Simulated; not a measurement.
The system is RuN.

```xyz
4
Lattice="4.8949 2.4474 2.4474 2.4474 4.8949 2.4474 2.4474 2.4474 4.8949" Properties=species:S:1:pos:R:3 pbc="T T T"
Ru    0.0000    0.0000    0.0000
Ru    4.8949    4.8949    4.8949
N     1.2237    1.2237    1.2237
N     6.1186    6.1186    6.1186
```

The cell comes from a database or a generator and needn't be the stable form of this composition.

The cell isn't the ideal one: another cell of the same crystal, with 4 atoms.

Base run:

| Property | Result |
| --- | --- |
| Program | unnamed code |
| Functional | r2SCAN |
| Potentials or basis | built-in PAW |
| Cutoff | 500 eV (not typed: the program's choice for these potentials) |
| k mesh | 6 × 6 × 6 |
| Occupations | gaussian, width 0.05 eV |
| Spin | collinear spin, ferrimagnetic start |
| Starting moments | [1.0, -0.5, 0.0, 0.0] μB |
| Hubbard terms | Ru d U = 2 eV |

Its results: band gap on the k mesh none (metal or under the smearing width); pressure -37.4 GPa; net moment 0.00 μB per cell.

Task: The run is repeated on the same cell with these changes: functional from r2SCAN to LDA; cutoff from 500 eV (not typed: the program's choice for these potentials) to 420 eV (not typed: the program's choice for these potentials); hubbard terms from Ru d U = 2 eV to Ru d U = 5 eV. What comes out?

Result: Band gap on the k mesh none (metal or under the smearing width); pressure -42.4 GPa; net moment 0.05 μB per cell; site moments Ru +0.02; N -0.01 μB.

Several settings changed at once, so the effect can't be laid on one alone.

Caveats: the magnetic or orbital state may not be the lowest; the pressure on the cell as given is tens of GPa; the PAW data sets come from PBE, with cores solved anew for the run's functional, which leaves a small shift of forces and pressure; the starting moments weren't kept.

Wall times with 4 atoms in the input: LDA+U single point, 72 s; r2SCAN+U single point, 2 min. They ran on 2 threads of Arm Neoverse V2. Launch command: `dft run input.yaml --threads 2 --pin off --max-ram 5632MiB --backend cpu --events-out ev --progress --plain --runs-dir out`. The times give a sense of scale, and aren't a controlled comparison. The hosts were shared, so the times are rough. The program was a development build.
